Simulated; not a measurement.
Computed with an electronic-structure code, DFT PBE, scalar-relativistic, plane waves, PAW. All cells share a 420 eV cutoff and Γ-centred k meshes spaced at most about 0.3 Å⁻¹ (about 0.25 or finer for metals, 2π included). No spin polarisation.

Each guess is relaxed in cell and atoms at zero pressure, on a coarse mesh first where it starts far from rest and then on a converged one. The steps can't lower the symmetry of the start, but it can rise. Energies are static (0 K, no zero-point motion).

Two unrelaxed guesses for Hf4ScN:

A.

```yaml
crystal:
  lattice:
    - [-3.48888, 3.48888, 2.75373]
    - [3.48888, -3.48888, 2.75373]
    - [3.48888, 3.48888, -2.75373]
  atoms:
    - { symbol: Hf, position: [0.40835, 0.90835, 0.81669] }
    - { symbol: Hf, position: [0.90835, 0.09165, 0.50000] }
    - { symbol: Hf, position: [0.59165, 0.40835, 0.50000] }
    - { symbol: Hf, position: [0.09165, 0.59165, 0.18331] }
    - { symbol: Sc, position: [0.00000, 0.00000, 0.00000] }
    - { symbol: N, position: [0.50000, 0.50000, 0.00000] }
```

B.

```yaml
crystal:
  lattice:
    - [0.00000, 3.85239, 3.85239]
    - [3.85239, 0.00000, 3.85239]
    - [3.85239, 3.85239, 0.00000]
  atoms:
    - { symbol: Hf, position: [0.87470, 0.37510, 0.37510] }
    - { symbol: Hf, position: [0.37510, 0.37510, 0.37510] }
    - { symbol: Hf, position: [0.37510, 0.87470, 0.37510] }
    - { symbol: Hf, position: [0.37510, 0.37510, 0.87470] }
    - { symbol: Sc, position: [0.75000, 0.75000, 0.75000] }
    - { symbol: N, position: [0.00000, 0.00000, 0.00000] }
```

Problem. Which guess leads to the lower structure, and by how much?

Solution. A ends lower, by 1.10 eV/atom. A: I422 at 22.3 Å³/atom → I422 at 18.9 Å³/atom; B: F-43m at 19.1 Å³/atom → F-43m at 22.5 Å³/atom. Counting Hf or Sc atoms around N (for each partner element, those within 1.25 times its shortest distance or 1.15 times the sum of covalent radii, where it is the nearest in units of that sum or under 1.3; a plus sign parts groups by distance over the sum of covalent radii; the shortest distance is added where it exceeds 1.18 times the sum of covalent radii), the end of A has N 2+8 and the end of B has N 12 from 3.4 Å. End of A. Conventional cell: a = 6.997 Å, c = 4.639 Å. Hf has 2 N at 2.90 Å, 2 Sc at 2.90 Å, 7 Hf at 2.98–3.14 Å and 4 Hf at 3.76 Å; Sc is surrounded by 2 N at 2.32 Å and 8 Hf at 2.90 Å; N has 2 Sc at 2.32 Å and 8 Hf at 2.90 Å. End of B. Conventional cell: a = 8.138 Å. Hf has 6 Hf at 2.82–2.94 Å, 3 Sc at 3.37 Å and 3 N at 3.38 Å; around Sc lie 12 Hf at 3.37 Å and 4 N at 3.52 Å; around N lie 12 Hf at 3.38 Å and 4 Sc at 3.52 Å.

Ends held by symmetry can be saddle points. Even the lowest of the cells shown lies +0.16 eV/atom against the elements. Spin–orbit coupling, which can matter for Hf, is left out. Some candidate types were left out of the draw beforehand, so a known form may be missing.
